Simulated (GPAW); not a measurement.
# MgO (Periclase, Fm-3m): the Mg K absorption edge, part 2 of 3

Aim: the dependence of the Mg K near-edge features of MgO (Periclase, Fm-3m) on volume.

GPAW 26.7.0; X-ray absorption from dipole matrix elements to empty bands, plane-wave PAW RPBE.

So far. Step 2 (Ground state of the crystal): The mesh shows a gap of 4.85 eV, so the hole is first treated in a charged cell, without the excited electron.

The database entry behind the starting cell differs from later determinations by our own check (about 0.1 % long), so it need not match the best structure at ambient conditions.

## Step 4: Spectrum with FCH, Mg atom 1

The holes are 6.0 Å apart. In GPAW the data set carries the hole's charge, so charge=0 means a charged cell and charge=-1 a neutral one. The excited electron is left out and a uniform background balances the charge. After the field has converged, empty bands are computed with the density fixed and the dipole matrix elements are summed.

The absorber has 6 O at 2.11 Å (octahedral, site symmetry m-3m).

The input, xas.py:

```python
import numpy as np
from ase import Atoms
from ase.parallel import parprint, paropen
from gpaw import GPAW, PW, FermiDirac, Mixer, MixerDif, setup_paths
from gpaw.test import gen
setup_paths.insert(0, '.')
gen('Mg', name='fch1s', xcname='RPBE', corehole=(1, 0, 1), write_xml=True)
from gpaw.mpi import world
world.barrier()

atoms = Atoms('Mg8O8',
    cell=[[0, 4.217, 4.217],
     [4.217, 0, 4.217],
     [4.217, 4.217, 0]],
    scaled_positions=[[0, 0, 0],
     [0, 0, 0.5],
     [0, 0.5, 0],
     [0.5, 0, 0],
     [0, 0.5, 0.5],
     [0.5, 0, 0.5],
     [0.5, 0.5, 0],
     [0.5, 0.5, 0.5],
     [0.25, 0.25, 0.25],
     [0.25, 0.25, 0.75],
     [0.25, 0.75, 0.25],
     [0.75, 0.25, 0.25],
     [0.25, 0.75, 0.75],
     [0.75, 0.25, 0.75],
     [0.75, 0.75, 0.25],
     [0.75, 0.75, 0.75]],
    pbc=True)
atoms.calc = calc = GPAW(legacy_gpaw=True, mode=PW(500, force_complex_dtype=True), xc='RPBE', setups={0: 'fch1s'},
    kpts={'size': (4, 4, 4), 'gamma': True}, occupations=FermiDirac(0.02),
    charge=0, mixer=Mixer(0.1, 5, 50), maxiter=150,
    convergence={'density': 0.0001, 'eigenstates': 1e-6}, txt='scf.txt')
energy = atoms.get_potential_energy() + calc.get_reference_energy()
ef = calc.get_fermi_level()
out = dict(energy=energy, fermi=ef, forces=atoms.get_forces().tolist())
parprint(f'all-electron energy {energy:.4f} eV, Fermi level {ef:.4f} eV')
ev = np.array([[calc.get_eigenvalues(k, s) for k in range(len(calc.get_ibz_k_points()))] for s in range(calc.get_number_of_spins())])
out['homo'], out['lumo'], out['counts'] = ev[ev < ef].max(), ev[ev > ef].min(), sorted(set((ev < ef).sum((0, 2)).tolist()))
out['filled'] = (ev[:, 0] < ef).sum(1).tolist()

from ase.units import Ha
from gpaw.xas import dipole_matrix_elements
nb = int(calc.get_number_of_electrons() / 2) + 92
top, nb = nb, nb + 8 + nb // 12
nscf = calc.fixed_density(kpts={'size': (5, 5, 5), 'gamma': True}, nbands=nb,
    convergence={'bands': top, 'eigenstates': 5e-3}, maxiter=60, txt='nscf.txt')
cell = atoms.cell.array
ops = [cell.T @ U.T @ np.linalg.inv(cell.T) for U in nscf.wfs.kd.symmetry.op_scc]
filled = [64]  # bands filled in the ground state, by spin
E = np.arange(-6, 34, 0.1)
fwhm = np.interp(E, [4, 25], [0.9, 3.5])
Y, X, zero, highest = 0, 0, 1e9, 1e9
for spin in range(nscf.get_number_of_spins()):
    wfs = nscf.wfs
    mine = wfs.bd.get_slice()  # this rank's bands
    A = dipole_matrix_elements(wfs.setups[0])
    eps = np.zeros((wfs.kd.nibzkpts, nb))
    d = np.zeros((3, A.shape[1], wfs.kd.nibzkpts, nb), complex)
    for kpt in wfs.kpt_u:
        if kpt.s == spin and 0 in kpt.P_ani:
            eps[kpt.k, mine] = kpt.eps_n * Ha
            d[:, :, kpt.k, mine] = (kpt.weight * wfs.nspins / 2) ** 0.5 * np.inner(A, kpt.P_ani[0])
    world.sum(eps)
    world.sum(d)
    T = np.einsum('amkn,bmkn->abkn', d, d.conj()).real
    T = sum(np.einsum('ai,ijkn,bj->abkn', R, T, R) for R in ops) / len(ops)
    empty = np.ones_like(eps, bool) & (np.arange(nb) >= filled[spin])
    zero, highest = min(zero, eps[empty].min()), min(highest, eps[:, top - 1].min())
    lines = [(eps, T, empty)] if spin == 0 else lines + [(eps, T, empty)]
for eps, T, empty in lines:
    f = np.einsum('aakn->akn', T).reshape(3, -1)
    x = eps.ravel() - zero
    w = np.interp(x, E, fwhm) / 2.35482
    g = np.exp(-0.5 * ((E[:, None] - x) / w) ** 2) / (w * (2 * np.pi) ** 0.5)
    Y = Y + (f * empty.ravel()) @ g.T
    X = X + (f * ~empty.ravel()) @ g.T
out.update(E=E.round(2).tolist(), xas=Y.tolist(), xes=X.tolist(), zero=zero, valid=highest - zero, nk=len(eps), nb=nb)
for i in range(0, len(E), 10):
    parprint(f'{E[i]:7.2f}', *(f'{v:10.3e}' for v in Y[:, i]))
import json
with paropen('out.json', 'w') as f:
    json.dump(out, f)
```

Command:

```
> OMP_NUM_THREADS=1 mpirun -n 4 gpaw python xas.py
```

Numbers of over 12 decimals in the logs are rounded to 6 here.

Log:

```text
Input parameters:
  convergence: {density: 0.0001,
                eigenstates: 1e-06}
  kpts: {gamma: True,
         size: (4, 4, 4)}
  maxiter: 150
  mixer: {backend: pulay,
          beta: 0.1,
          method: separate,
          nmaxold: 5,
          weight: 50}
  mode: {ecut: 500.0,
         force_complex_dtype: True,
         name: pw}
  occupations: {fixmagmom: False,
                name: fermi-dirac,
                width: 0.02}
  setups: {0: fch1s}
  xc: RPBE

Initialize ...

[... PAW data sets ...]

Reference energy: -58642.052558  # eV

Spin-paired calculation

[... convergence settings ...]
Symmetries present (total): 48
  [... symmetry matrices ...]

64 k-points: 4 x 4 x 4 Monkhorst-Pack grid + [1/8,1/8,1/8]
8 k-points in the irreducible part of the Brillouin zone
       k-points in crystal coordinates                weights
   0:     0.00000000    0.00000000    0.00000000          1/64
   1:     0.25000000    0.25000000    0.00000000          6/64
   2:     0.25000000    0.25000000    0.25000000          8/64
   3:     0.50000000    0.25000000   -0.25000000          6/64
   4:     0.50000000    0.25000000    0.25000000         12/64
   5:     0.50000000    0.50000000    0.00000000          3/64
   6:     0.50000000    0.50000000    0.25000000         24/64
   7:     0.50000000    0.50000000    0.50000000          4/64

Wave functions: Plane wave expansion
  Cutoff energy: 500.000 eV
  Number of coefficients (min, max): 3787, 3839
  Pulay-stress correction: 0.000000 eV/Ang^3 (de/decut=0.000000)
  Using FFTW library
  Wavefunction extrapolation:
    Improved wavefunction reuse through dual PAW basis

Occupation numbers: Fermi-Dirac:
  width: 0.0200  # eV

Eigensolver
   Davidson(niter=2)

Densities:
  Coarse grid: 32*32*32 grid
  Fine grid: 64*64*64 grid
  Total Charge: 1.000000

Density mixing:
  Method: separate
  Backend: pulay
  Linear mixing parameter: 0.1
  old densities: 5
  Width of damping distribution: 1.1
  Damping of long wavelength oscillations: 50

[... Hamiltonian set-up ...]
Number of atoms: 16
Number of atomic orbitals: 96
Number of bands in calculation: 81
Number of valence electrons: 128
Bands to converge: occupied

... initialized

Initializing position-dependent things.

Density initialized from atomic densities
Creating initial wave functions:
  81 bands from LCAO basis set

                          O
                    O
                     O

               O    Mg   O
             Mg   O
               Mg   O
        Mg   O    Mg

            Mg
             Mg
       Mg

Atomic positions and initial magnetic moments

Positions:
   0 Mg     0.000000    0.000000    0.000000    ( 0.0000,  0.0000,  0.0000)
   1 Mg     2.108500    2.108500    0.000000    ( 0.0000,  0.0000,  0.0000)
   2 Mg     2.108500    0.000000    2.108500    ( 0.0000,  0.0000,  0.0000)
   3 Mg     0.000000    2.108500    2.108500    ( 0.0000,  0.0000,  0.0000)
   4 Mg     4.217000    2.108500    2.108500    ( 0.0000,  0.0000,  0.0000)
   5 Mg     2.108500    4.217000    2.108500    ( 0.0000,  0.0000,  0.0000)
   6 Mg     2.108500    2.108500    4.217000    ( 0.0000,  0.0000,  0.0000)
[...]
13 O      4.217000    6.325500    4.217000    ( 0.0000,  0.0000,  0.0000)
  14 O      4.217000    4.217000    6.325500    ( 0.0000,  0.0000,  0.0000)
  15 O      6.325500    6.325500    6.325500    ( 0.0000,  0.0000,  0.0000)

Unit cell:
           periodic     x           y           z      points  spacing
  1. axis:    yes    0.000000    4.217000    4.217000    32     0.1522
  2. axis:    yes    4.217000    0.000000    4.217000    32     0.1522
  3. axis:    yes    4.217000    4.217000    0.000000    32     0.1522

  Lengths:   5.963739   5.963739   5.963739
  Angles:   60.000000  60.000000  60.000000

Effective grid spacing dv^(1/3) = 0.1660

iter:   1  -112.192246
iter:   2  -108.415130   -0.45  -1.04
iter:   3  -104.332335   -0.47  -1.14
iter:   4  -105.258446   -0.44  -1.40
iter:   5  -104.850425   -1.03  -1.64
iter:   6  -104.628540   -1.80  -1.94
iter:   7  -104.604017   -2.43  -2.36
iter:   8  -104.600807c  -3.39  -2.75
iter:   9  -104.604005c  -3.59  -3.01
iter:  10  -104.599925c  -4.11  -2.78
iter:  11  -104.599924c  -4.50  -3.50
iter:  12  -104.599942c  -4.95  -3.74
iter:  13  -104.599954c  -5.18  -3.91
iter:  14  -104.599956c  -5.40  -4.16c
iter:  15  -104.599955c  -5.59  -4.19c
iter:  16  -104.599955c  -5.74  -4.26c
iter:  17  -104.599955c  -5.97  -4.56c
iter:  18  -104.599955c  -6.17c -4.61c

Converged after 18 iterations.

Dipole moment: (0.000000, 0.000000, -0.000000) |e|*Ang

Energy contributions relative to reference atoms: (reference = -58642.052558)

Kinetic:        +59.857462
Potential:      -61.161265
External:        +0.000000
XC:            -103.536160
Entropy (-ST):   -0.000000
Local:           +0.240009
SIC:             +0.000000
--------------------------
Free energy:   -104.599955
Extrapolated:  -104.599955

Showing only first 2 kpts
 Kpt  Band  Eigenvalues  Occupancy
  0    62      5.15096    2.00000
  0    63      5.15096    2.00000
  0    64      9.42321    0.00000
  0    65     12.56738    0.00000

  1    62      4.96198    2.00000
  1    63      4.96253    2.00000
  1    64     10.60474    0.00000
[...]
Fermi level: 6.25806

Gap: 4.272 eV
Transition (v -> c):
  (s=0, k=0, n=63, [0.00, 0.00, 0.00]) -> (s=0, k=0, n=64, [0.00, 0.00, 0.00])
No difference between direct/indirect transitions

Forces in eV/Ang:
  0 Mg   -0.00000    0.00000    0.00000
  1 Mg    0.00000    0.00000    0.00000
  2 Mg    0.00000    0.00000    0.00000
  3 Mg   -0.00000   -0.00000    0.00000
  4 Mg    0.00000    0.00000   -0.00000
  5 Mg   -0.00000    0.00000   -0.00000
  6 Mg    0.00000    0.00000    0.00000
[...]
13 O     0.00000    1.48770    0.00000
 14 O    -0.00000    0.00000    1.48770
 15 O     0.00000    0.00000   -0.00000
Scalar-relativistic atomic RPBE calculation for Mg (Magnesium, Z=12)
Core hole in 1s state (1s occupation: 1.0)
450 radial gridpoints.
|------------------------------------------------|
|------------------------------------------------|
[... the atom generator's iteration count ...]

Energy contributions:
-------------------------
Kinetic:     +151.807298
XC:           -13.227374
Potential:   -290.346277
-------------------------
Total:       -151.766354

state      eigenvalue         ekin         rmax
-----------------------------------------------
1s^1.0 :   -50.944193    70.410548        0.084
2s^2.0 :    -4.067512    10.154813        0.516
2p^6.0 :    -2.901422     9.782269        0.431
3s^2.0 :    -0.531504     1.196754        2.081
3p^0.0 :    -0.339081     0.878701        2.398
-----------------------------------------------
(units: Bohr and Hartree)

Generating PAW setup
Kinetic energy of the core from tauc = 70.542489
Cutoffs:
rc(s)=2.060
rc(p)=2.050
rc(d)=1.960
rc(vbar)=2.000
rc(comp)=1.950
rc(nct)=2.060

Kinetic energy of the core states: 70.410548
Charge: 1.0
Core electrons: 1.0
Valence electrons: 10.0
Pseudo-core charge: 0.000000
Shape function alpha=2.630
Pseudo-electron charge 2.543303
state    eigenvalue         norm
--------------------------------
2s(2) :    -4.067512     0.086812
3s(2) :    -0.531504     1.043499
2p(6) :    -2.901422     0.047114
3p(0) :    -0.339081     0.999069
*d    :     0.000000
--------------------------------

Diagonalizing with gridspacing h=0.050

state   all-electron     PAW
-------------------------------
2s:      -4.067512    -4.068028
2p:      -2.901422    -2.902070
*d:                   -0.120899
*f:                   -0.022506
-------------------------------
all-electron energy -58746.6525 eV, Fermi level 6.2581 eV
[...]
31.00  2.022e-06  2.022e-06  2.022e-06
  32.00  2.055e-06  2.055e-06  2.055e-06
  33.00  2.285e-06  2.285e-06  2.285e-06
```

Elapsed: 54 s, on 4 MPI ranks of Arm Neoverse V2, shared host; peak memory 0.32 GiB.

The Mg K spectrum, Mg atom 1, full core hole (charged cell) (energy from the lowest empty level; intensity scaled to a mean of 1 over the first 20 eV):

```csv
E (eV),intensity
-2.00,0.00
-1.25,0.00
-0.50,0.00
0.25,0.00
1.00,0.02
1.75,0.05
2.50,0.23
3.25,1.16
4.00,1.79
4.75,1.95
5.50,1.42
6.25,1.05
7.00,0.71
7.75,1.23
8.50,1.95
9.25,1.95
10.00,2.09
10.75,2.31
11.50,2.15
12.25,1.49
13.00,0.83
13.75,0.55
14.50,0.49
15.25,0.45
16.00,0.40
16.75,0.38
17.50,0.40
18.25,0.45
19.00,0.53
19.75,0.60
20.50,0.64
21.25,0.66
22.00,0.68
22.75,0.69
23.50,0.69
24.25,0.66
25.00,0.59
25.75,0.49
26.50,0.40
27.25,0.33
28.00,0.29
28.75,0.27
```

Main maxima below 24 eV (height): 4.5 eV (2.10), 8.8 eV (2.01), 10.9 eV (2.32) and 23.1 eV (0.69). A K edge sees empty p states on the absorber.

The hole costs E(hole) − E(ground) = 1306.96 eV, and the lowest empty level of the hole cell on the spectrum's mesh lies at 9.42 eV, which puts the zero at 1316.38 eV. One term is added: -12.99 eV, since the hole is spin-paired here and a spin-polarised one costs that much less in the free atom (computed apart). The photon energy is then 1303.39 eV. The tabulated edge of the element is 1303 eV. The functional and the charged cell's background leave an error of a few eV in such absolute values.

## Step 5: Supercell without a hole, the energy reference

The cell changes for the next run, so it gets a reference energy of its own.

The cell differs from the one that the last finished run ended in (a 5.964 → 5.842 Å, b 5.964 → 5.842 Å, c 5.964 → 5.842 Å).

The input, scf.py:

```python
import numpy as np
from ase import Atoms
from ase.parallel import parprint, paropen
from gpaw import GPAW, PW, FermiDirac, Mixer, MixerDif, setup_paths
from gpaw.test import gen
setup_paths.insert(0, '.')
gen('Mg', name='nch1s', xcname='RPBE', corehole=(1, 0, 0), write_xml=True)
from gpaw.mpi import world
world.barrier()

atoms = Atoms('Mg8O8',
    cell=[[0, 4.13091462, 4.13091462],
     [4.13091462, 0, 4.13091462],
     [4.13091462, 4.13091462, 0]],
    scaled_positions=[[0, 0, 0],
     [0, 0, 0.5],
     [0, 0.5, 0],
     [0.5, 0, 0],
     [0, 0.5, 0.5],
     [0.5, 0, 0.5],
     [0.5, 0.5, 0],
     [0.5, 0.5, 0.5],
     [0.25, 0.25, 0.25],
     [0.25, 0.25, 0.75],
     [0.25, 0.75, 0.25],
     [0.75, 0.25, 0.25],
     [0.25, 0.75, 0.75],
     [0.75, 0.25, 0.75],
     [0.75, 0.75, 0.25],
     [0.75, 0.75, 0.75]],
    pbc=True)
atoms.calc = calc = GPAW(legacy_gpaw=True, mode=PW(500, force_complex_dtype=True), xc='RPBE', setups={0: 'nch1s'},
    kpts={'size': (4, 4, 4), 'gamma': True}, occupations=FermiDirac(0.02),
    charge=0, mixer=Mixer(0.1, 5, 50), maxiter=150,
    convergence={'density': 0.0001, 'eigenstates': 1e-6}, txt='scf.txt')
energy = atoms.get_potential_energy() + calc.get_reference_energy()
ef = calc.get_fermi_level()
out = dict(energy=energy, fermi=ef, forces=atoms.get_forces().tolist())
parprint(f'all-electron energy {energy:.4f} eV, Fermi level {ef:.4f} eV')
ev = np.array([[calc.get_eigenvalues(k, s) for k in range(len(calc.get_ibz_k_points()))] for s in range(calc.get_number_of_spins())])
out['homo'], out['lumo'], out['counts'] = ev[ev < ef].max(), ev[ev > ef].min(), sorted(set((ev < ef).sum((0, 2)).tolist()))
out['filled'] = (ev[:, 0] < ef).sum(1).tolist()
import json
with paropen('out.json', 'w') as f:
    json.dump(out, f)
```

Command:

```
> OMP_NUM_THREADS=1 mpirun -n 4 gpaw python scf.py
```

Log:

```text
Input parameters:
  convergence: {density: 0.0001,
                eigenstates: 1e-06}
  kpts: {gamma: True,
         size: (4, 4, 4)}
  maxiter: 150
  mixer: {backend: pulay,
          beta: 0.1,
          method: separate,
          nmaxold: 5,
          weight: 50}
  mode: {ecut: 500.0,
         force_complex_dtype: True,
         name: pw}
  occupations: {fixmagmom: False,
                name: fermi-dirac,
[...]
2s(2) :    -2.940376     0.140359
3s(2) :    -0.172122     1.006940
2p(6) :    -1.712767     0.098360
3p(0) :    -0.049986     0.994340
*d    :     0.000000
--------------------------------

Diagonalizing with gridspacing h=0.050

state   all-electron     PAW
-------------------------------
2s:      -2.940376    -2.940959
2p:      -1.712767    -1.713617
*d:                    0.028733
*f:                    0.065770
-------------------------------
all-electron energy -60052.6912 eV, Fermi level 6.9719 eV
[key lines of the parts left out:]
Converged after 22 iterations.
Dipole moment: (-0.000000, -0.000000, 0.000000) |e|*Ang
Free energy:    -87.776080
Fermi level: 6.97191
```

Wall time 27 s (4 MPI ranks); peak memory 0.3 GiB; 1.8 min of CPU time.

Reference energy: -60052.691 eV with the cores included.

## Step 6: Spectrum with FCH, Mg atom 1

Shorter bonds are expected to push antibonding states and scattering resonances up, and longer ones down; the cell is scaled to test that.

Changed against the first core-hole run: volume scale from 1 to 0.94.

Changes to xas.py since step 4:

```diff
@@ -11,5 +11,5 @@
 atoms = Atoms('Mg8O8',
-    cell=[[0, 4.217, 4.217],
-     [4.217, 0, 4.217],
-     [4.217, 4.217, 0]],
+    cell=[[0, 4.13091462, 4.13091462],
+     [4.13091462, 0, 4.13091462],
+     [4.13091462, 4.13091462, 0]],
     scaled_positions=[[0, 0, 0],
@@ -45,3 +45,3 @@
 from gpaw.xas import dipole_matrix_elements
-nb = int(calc.get_number_of_electrons() / 2) + 92
+nb = int(calc.get_number_of_electrons() / 2) + 87
 top, nb = nb, nb + 8 + nb // 12
```

Command:

```
> OMP_NUM_THREADS=1 mpirun -n 4 gpaw python xas.py
```

Log:

```text
Input parameters:
  convergence: {density: 0.0001,
                eigenstates: 1e-06}
  kpts: {gamma: True,
         size: (4, 4, 4)}
  maxiter: 150
  mixer: {backend: pulay,
          beta: 0.1,
          method: separate,
          nmaxold: 5,
          weight: 50}
  mode: {ecut: 500.0,
         force_complex_dtype: True,
         name: pw}
  occupations: {fixmagmom: False,
                name: fermi-dirac,
[...]
*d    :     0.000000
--------------------------------

Diagonalizing with gridspacing h=0.050

state   all-electron     PAW
-------------------------------
2s:      -4.067512    -4.068028
2p:      -2.901422    -2.902070
*d:                   -0.120899
*f:                   -0.022506
-------------------------------
all-electron energy -58746.6262 eV, Fermi level 6.9600 eV
[...]
32.00  1.921e-06  1.921e-06  1.921e-06
  33.00  1.963e-06  1.963e-06  1.963e-06
[key lines of the parts left out:]
Converged after 20 iterations.
Dipole moment: (-0.000000, -0.000000, 0.000000) |e|*Ang
Free energy:   -104.573653
Fermi level: 6.95999
```

Wall time 55 s (4 MPI ranks); peak memory 0.32 GiB.

```csv
E (eV),first run,this run
-2.0,0.00,0.00
-1.0,0.00,0.00
0.0,0.00,0.00
1.0,0.02,0.02
2.0,0.06,0.08
3.0,0.82,1.05
4.0,1.79,1.92
5.0,1.71,1.60
6.0,1.22,0.99
7.0,0.71,0.63
8.0,1.53,1.41
9.0,1.99,1.95
10.0,2.09,2.16
11.0,2.31,2.34
12.0,1.75,1.84
13.0,0.83,0.95
14.0,0.52,0.57
15.0,0.46,0.49
16.0,0.40,0.42
17.0,0.39,0.37
18.0,0.43,0.39
19.0,0.53,0.47
20.0,0.61,0.58
21.0,0.66,0.66
22.0,0.68,0.69
23.0,0.69,0.70
24.0,0.67,0.70
25.0,0.59,0.65
26.0,0.46,0.54
27.0,0.35,0.42
28.0,0.29,0.33
```

Against the first run the r.m.s. difference is 7 %. The highest intensity below 16 eV goes from 10.9 eV (2.32) to 10.8 eV (2.35).

The photon energy of the zero moves by +0.32 eV.

## Step 7: Supercell without a hole, the energy reference

The cell changes for the next run, so it gets a reference energy of its own.

The cell differs from the one that the last finished run ended in (a 5.842 → 5.903 Å, b 5.842 → 5.903 Å, c 5.842 → 5.903 Å).

Changes to scf.py since step 5:

```diff
@@ -11,5 +11,5 @@
 atoms = Atoms('Mg8O8',
-    cell=[[0, 4.13091462, 4.13091462],
-     [4.13091462, 0, 4.13091462],
-     [4.13091462, 4.13091462, 0]],
+    cell=[[0, 4.17440113, 4.17440113],
+     [4.17440113, 0, 4.17440113],
+     [4.17440113, 4.17440113, 0]],
     scaled_positions=[[0, 0, 0],
```

Command:

```
> OMP_NUM_THREADS=1 mpirun -n 4 gpaw python scf.py
```

Log:

```text
Input parameters:
  convergence: {density: 0.0001,
                eigenstates: 1e-06}
  kpts: {gamma: True,
         size: (4, 4, 4)}
  maxiter: 150
  mixer: {backend: pulay,
          beta: 0.1,
          method: separate,
          nmaxold: 5,
          weight: 50}
  mode: {ecut: 500.0,
         force_complex_dtype: True,
         name: pw}
  occupations: {fixmagmom: False,
                name: fermi-dirac,
[...]
2s(2) :    -2.940376     0.140359
3s(2) :    -0.172122     1.006940
2p(6) :    -1.712767     0.098360
3p(0) :    -0.049986     0.994340
*d    :     0.000000
--------------------------------

Diagonalizing with gridspacing h=0.050

state   all-electron     PAW
-------------------------------
2s:      -2.940376    -2.940959
2p:      -1.712767    -1.713617
*d:                    0.028733
*f:                    0.065770
-------------------------------
all-electron energy -60053.2382 eV, Fermi level 6.6819 eV
[key lines of the parts left out:]
Converged after 22 iterations.
Dipole moment: (-0.000000, -0.000000, -0.000000) |e|*Ang
Free energy:    -88.323085
Fermi level: 6.68188
```

It took 28 s on 4 MPI ranks; peak memory 0.3 GiB; 1.8 min of CPU time.

Reference energy: -60053.238 eV with the cores included.

(Part 2 of 3 ends here.)

[Banner, clock and machine lines of the logs are left out without a mark of their own.]

[Logs are printed without paths, hosts, clocks, repeated set-up lines and the standing remarks that a program may print on its own settings, such as how far it seeks lower states.]

[Hosts, paths, dates, database ids (printed as entryN), source tags and the programs' standing remarks are cut or masked in the printed files.]

[Lists of maxima count a maximum above −3 eV only where it reaches 4 % of the highest in the window and stands out from its surroundings by 2 % of it (1.5 % where it reaches 55 %); shoulders and weaker maxima are passed over, and of the rest the first, up to two pre-edge ones and the few strongest are named.]
